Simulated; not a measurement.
## BPt: single point with PBE

Crystal: BPt.

```
B Pt
1.0
    -1.61132    1.61132    2.25163
     1.61132   -1.61132    2.25163
     1.61132    1.61132   -2.25163
B Pt
1 1
Direct
  0.50394 0.49589 0.99227
  0.00462 0.01609 0.00711
```

The cell was built by a generator and needn't be a form met in nature.

The cell isn't the ideal one: atoms moved at random, drawn with an rms of 0.05 Å.

- Program: an electronic-structure code
- Task: single point
- Functional: PBE
- Potentials or basis: all-electron LAPW, scalar-relativistic
- Cutoff: 291 eV (chosen from the basis error)
- Basis error allowed: 0.001 eV/atom
- k mesh: 12 × 12 × 12
- Occupations: fermi-dirac, width 0.05 eV
- Spin: no spin polarisation

```json
{"Pressure": "-0.5 GPa", "Largest force": "0.143 eV/Å", "Band gap on the k mesh": "none (metal or under the smearing width)", "Loewdin charges": "B -0.69; Pt +0.74 e"}
```

Forces in eV/Å, atoms in the order of the input:
```
B   -0.140  0.019 -0.021
Pt   0.140 -0.019  0.021
```

Stress tensor (GPa, compression positive):
```
-1.09 -0.13  0.02
-0.13 -1.21  0.00
 0.02  0.00  0.83
```

Levels at points of the mesh, in eV from the Fermi level:
```csv
k point,band 22,band 23,band 24,band 25,band 26,band 27
"(0.00, 0.00, 0.00)",-3.66,-3.61,2.17,2.19,2.20,11.13
"(0.00, 0.00, -0.50)",-1.84,-1.79,-0.33,-0.26,1.30,6.76
"(0.00, -0.50, 0.00)",-2.36,-2.33,-0.65,7.21,7.39,7.65
"(0.00, -0.50, -0.50)",-2.37,-2.33,-0.66,6.85,7.50,7.83
"(-0.50, 0.00, 0.00)",-2.37,-2.33,-0.66,6.84,7.48,7.84
"(-0.50, 0.00, -0.50)",-2.36,-2.33,-0.66,7.05,7.35,7.80
"(-0.50, -0.50, 0.00)",-1.84,-1.79,-0.34,-0.27,1.29,6.77
"(-0.50, -0.50, -0.50)",-1.81,-1.81,-0.39,-0.38,1.47,6.59
```

Run time: 6 min on 1 thread of Arm Neoverse V1, on a shared host, peak memory 1.6 GiB.

The run has no spin-orbit coupling, so splittings on Pt are missing.
